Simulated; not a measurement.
A run on an ordered 8-atom cell of Ga2AsN on the wurtzite lattice (P3m1) left the output below. The starting cell was estimated from covalent radii.

The cell given to it:
```xyz
8
Lattice="3.4260 0.0000 0.0000 -1.7130 2.9670 0.0000 0.0000 0.0000 11.1894" Properties=species:S:1:pos:R:3 pbc="T T T"
N     1.7130    0.9890    0.0000
As    1.7130    0.9890    5.5947
N     0.0000    1.9780    8.3920
As    0.0000    1.9780    2.7973
Ga    1.7130    0.9890    9.0914
Ga    1.7130    0.9890    3.4967
Ga    0.0000    1.9780    6.2940
Ga    0.0000    1.9780    0.6993
```

Abridged output:
```
Functional definition: PBE
Crystal: 8 atoms, lattice volume = 113.741 Å³
Basis set: ecut = 420 eV, 2209 PW (Γ)
Bands: 56, of which v1, the nominal top of the filled ones, is band 46 counted from 1 (45 counted from 0)
Symmetry: 6 space group operations
Space group: P3m1 (ITA 156)
k-points: 38 of 288 (time reversal used)
preconditioner: auto → Resta (q_TF=auto, 2.634 Å⁻¹)  ε∞=4.4  [σ=0.020 eV  ℏωp=29.5 eV]
SCF 1 converged in 8 iterations: F = -25607.482360 eV  dr2 = 2.78e-8
relax step 1: F+E_penalty+E_count = -25607.48235990 eV  max|allowed force component| = 6.523e0 eV/Å  Δτ_max = 0.0000 Å  P = +38.241 GPa  Ω = 113.741 Å³
SCF 2 converged in 9 iterations: F = -25611.232651 eV  dr2 = 4.82e-7
relax step 2: F+E_penalty+E_count = -25611.23265110 eV  max|allowed force component| = 3.340e0 eV/Å  Δτ_max = 0.1948 Å  P = +14.582 GPa  Ω = 125.318 Å³
SCF 3 converged in 8 iterations: F = -25612.496113 eV  dr2 = 2.37e-7
relax step 3: F+E_penalty+E_count = -25612.49611261 eV  max|allowed force component| = 1.075e0 eV/Å  Δτ_max = 0.1949 Å  P = +5.131 GPa  Ω = 131.635 Å³
SCF 4 converged in 8 iterations: F = -25612.592576 eV  dr2 = 3.47e-7
relax step 4: F+E_penalty+E_count = -25612.59257616 eV  max|allowed force component| = 5.047e-1 eV/Å  Δτ_max = 0.0851 Å  P = -3.301 GPa  Ω = 143.865 Å³
SCF 5 converged in 10 iterations: F = -25612.767559 eV  dr2 = 3.02e-8
relax step 5: F+E_penalty+E_count = -25612.76755880 eV  max|allowed force component| = 3.850e-1 eV/Å  Δτ_max = 0.1135 Å  P = +0.032 GPa  Ω = 137.171 Å³
SCF 6 converged in 6 iterations: F = -25612.784160 eV  dr2 = 6.94e-7
relax step 6: F+E_penalty+E_count = -25612.78416014 eV  max|allowed force component| = 2.066e-1 eV/Å  Δτ_max = 0.0449 Å  P = +0.158 GPa  Ω = 137.459 Å³
SCF 7 converged in 6 iterations: F = -25612.787535 eV  dr2 = 4.58e-7
relax step 7: F+E_penalty+E_count = -25612.78753540 eV  max|allowed force component| = 1.107e-1 eV/Å  Δτ_max = 0.0194 Å  P = +0.102 GPa  Ω = 137.360 Å³
SCF 8 converged in 6 iterations: F = -25612.788336 eV  dr2 = 3.20e-8
relax step 8: F+E_penalty+E_count = -25612.78833640 eV  max|allowed force component| = 9.067e-3 eV/Å  Δτ_max = 0.0087 Å  P = -0.010 GPa  Ω = 137.536 Å³
SCF 9 converged in 6 iterations: F = -25612.788359 eV  dr2 = 4.63e-10
relax step 9: F+E_penalty+E_count = -25612.78835866 eV  max|allowed force component| = 2.607e-3 eV/Å  Δτ_max = 0.0008 Å  P = +0.003 GPa  Ω = 137.522 Å³
SCF 10 converged in 10 iterations: F = -25612.857688 eV  dr2 = 7.53e-12
relax step 10: F+E_penalty+E_count = -25612.85768839 eV  max|allowed force component| = 1.346e-2 eV/Å  Δτ_max = 0.0000 Å  P = +0.635 GPa  Ω = 137.522 Å³  (SCF on a basis re-selected at this cell)
SCF 11 converged in 5 iterations: F = -25612.858523 eV  dr2 = 2.95e-7
relax step 11: F+E_penalty+E_count = -25612.85852298 eV  max|allowed force component| = 1.515e-2 eV/Å  Δτ_max = 0.0027 Å  P = +0.060 GPa  Ω = 138.420 Å³
SCF 12 converged in 5 iterations: F = -25612.858453 eV  dr2 = 4.38e-9
relax step 12: F+E_penalty+E_count = -25612.85845327 eV  max|allowed force component| = 3.353e-3 eV/Å  Δτ_max = 0.0011 Å  P = +0.003 GPa  Ω = 138.504 Å³
SCF 13 converged in 7 iterations: F = -25612.859613 eV  dr2 = 4.76e-11
relax step 13: F+E_penalty+E_count = -25612.85961291 eV  max|allowed force component| = 3.529e-3 eV/Å  Δτ_max = 0.0000 Å  P = +0.002 GPa  Ω = 138.504 Å³  (SCF on a basis re-selected at this cell)
Free energy (F): -25612.859613 eV
Internal energy: -25612.858740 eV  (E = F + TS)
E sigma→0 (E₀):  -25612.859176 eV
Entropy (-TS):   -0.000873 eV (-0.109 meV/atom)
Fermi energy:    9.318318 eV
--- Forces (eV/Å), atoms counted from 1 ---
  atom   1  N       0.00000      0.00000      0.00017
  atom   2  As      0.00000      0.00000      0.00021
  atom   3  N       0.00000      0.00000      0.00353
  atom   4  As      0.00000      0.00000      0.00072
  atom   5  Ga      0.00000      0.00000    -0.00209
  atom   6  Ga      0.00000      0.00000    -0.00071
  atom   7  Ga      0.00000      0.00000    -0.00096
  atom   8  Ga      0.00000      0.00000    -0.00087
--- Stress (GPa, compression-positive) ---
        0.000244       0.000000       0.000000
        0.000000       0.000244       0.000000
        0.000000       0.000000       0.004550
  P = ⅓ Tr σ = 0.0017 GPa (0.017 kbar)
--- Relaxed structure (11 steps of the walk, 11 accepted, 2 SCFs on fresh bases) ---
  F+E_penalty+E_count = -25612.85961291 eV   max|allowed force component| = 3.529e-3 eV/Å
  cell:  # Å, volume = 138.5038 Å³
    - [3.645045, 0.000000, 0.000000]
    - [-1.822523, 3.156702, 0.000000]
    - [0.000000, 0.000000, 12.037188]
  atoms:
    - { symbol: N, position: [0.666667, 0.333333, -0.022478] }
    - { symbol: As, position: [0.666667, 0.333333, 0.517622] }
    - { symbol: N, position: [0.333333, 0.666667, 0.771489] }
    - { symbol: As, position: [0.333333, 0.666667, 0.227051] }
    - { symbol: Ga, position: [0.666667, 0.333333, 0.814593] }
    - { symbol: Ga, position: [0.666667, 0.333333, 0.314588] }
    - { symbol: Ga, position: [0.333333, 0.666667, 0.607660] }
    - { symbol: Ga, position: [0.333333, 0.666667, 0.019475] }
```

Problem. What input produced it? Give the YAML.

Solution.
```yaml
crystal:
  # lattice and atoms as above
kpoints:
  mp_grid: { grid: [12, 12, 2] }
hamiltonian:
  xc: pbe
scf:
  occupations: { method: fermi_dirac, width: 0.02 }
relax:
  f_tol: 0.005
  cell: {}
```
The relax steps with a changing cell volume need the relax block with cell. Keys that aren't typed take their defaults; thresholds and the kind of smearing can't be read off these lines.

Run as `dft run input.yaml --threads 4 --pin off --max-ram 6451MiB --backend cpu --events-out ev --progress --plain --runs-dir out`. It took 78 s on 4 threads of Arm Neoverse V2, with other jobs on the host, load about 0.7 per core; peak host memory 0.59 GiB.

No spin polarisation and no zero-point or thermal motion; the cell was built from a prototype and may be hypothetical.
